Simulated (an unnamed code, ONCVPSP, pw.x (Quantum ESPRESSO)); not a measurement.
# From atom to crystal: ONCV potential for samarium (Sm)

samarium, optimised norm-conserving Vanderbilt (ONCV), made with ONCVPSP 4.0.1.1 (patched build) (LDA (Perdew-Wang 92), scalar-relativistic). Core [Kr] 4d10, reference 4f6 5s2 5p6 6s1 (charge +1). Waves: 5s+6s: rc 2.35 bohr, ncon 4, nbas 7, qcut 6.7 1/bohr, 3 projectors, debl 2.1 Ha; 5p: rc 1.55 bohr, ncon 4, nbas 7, qcut 4.3 1/bohr, 2 projectors, debl 3.9 Ha; d scattering state at 0.23 Ha: rc 2.15 bohr, ncon 4, nbas 7, qcut 4.8 1/bohr, 1 projector; 4f: rc 1.60 bohr, ncon 3, nbas 8, qcut 10.4 1/bohr, 2 projectors, debl 3.3 Ha. Local part: polynomial inside 1.35 bohr (lpopt 5, dvloc0 4 Ha). Core correction: Teter function, fcfact 4.5, rcfact 1.

In the d channel the program set the typed energies aside and used 0.050 Ha.

Atomic tests: cutoffs needed: 50 Ha and 61 Ha (the cutoffs (Ha) at which the residual kinetic energy of the hardest occupied pseudo-wave falls to 1 and 0.1 mHa per electron); ghost test: no bound ghost flagged; GHOST(+) flagged for s at 199.2 eV; configuration tests: tests left out (the all-electron energies of this program are off by 10 to 40 meV for near-neutral 4f atoms).

Crystal test: fcc Sm in pw.x 7.5, no spin, 13³ k-points, Fermi–Dirac smearing 0.01 Ry, cutoffs 145/580 Ry. The reference is all-electron LAPW (unnamed code) with the same functional, mesh and smearing; V0 and B0 come from Birch–Murnaghan fits to the pressures at five volumes. Errors are pseudo minus all-electron; Δ is the rms difference of the E(V) curves that follow from these fits, minima aligned, over ±6 % about the mean V0. Mesh and smearing are coarse, so the numbers serve the comparison and aren't converged zero-temperature values; the lattice is a test structure that the element need not adopt. Spin polarisation and strong correlation are left out, which matters for this element.

All-electron: a0 = 4.277 Å (V0 = 19.57 Å³/atom), B0 = 37.6 GPa.

**Question.** How far does the potential miss the all-electron equation of state?

**Answer.** mean pressure error (GPa): -2.49. The pressure does not cross zero within the volumes sampled, so no fit is given. This is a poor potential for the solid. Atomic configuration tests: tests left out (the all-electron energies of this program are off by 10 to 40 meV for near-neutral 4f atoms).

```json
{"V (Å³/atom)": "18.610", "P all-electron (GPa)": "2.17", "P pseudo (GPa)": "-0.27"}
{"V (Å³/atom)": "19.100", "P all-electron (GPa)": "0.97", "P pseudo (GPa)": "-1.53"}
{"V (Å³/atom)": "19.590", "P all-electron (GPa)": "-0.05", "P pseudo (GPa)": "-2.55"}
{"V (Å³/atom)": "20.080", "P all-electron (GPa)": "-0.91", "P pseudo (GPa)": "-3.44"}
{"V (Å³/atom)": "20.570", "P all-electron (GPa)": "-1.64", "P pseudo (GPa)": "-4.11"}
```

**Question.** At the middle volume, how do free energy and pressure move when the wave cutoff is lowered (ecutrho kept at four times it)?

**Answer.**

```tsv
cutoff (Ry)	shift of F (meV/atom)	shift of P (GPa)
65	+12988.2	-482.95
87	+777.9	-49.57
116	+36.3	-2.81
```

The run at the middle volume (84 k-points, 17 iterations) took about 87 s on one core of a shared host (Intel(R) Xeon(R) 6975P-C, 192 threads, 1488 GiB, load 62).
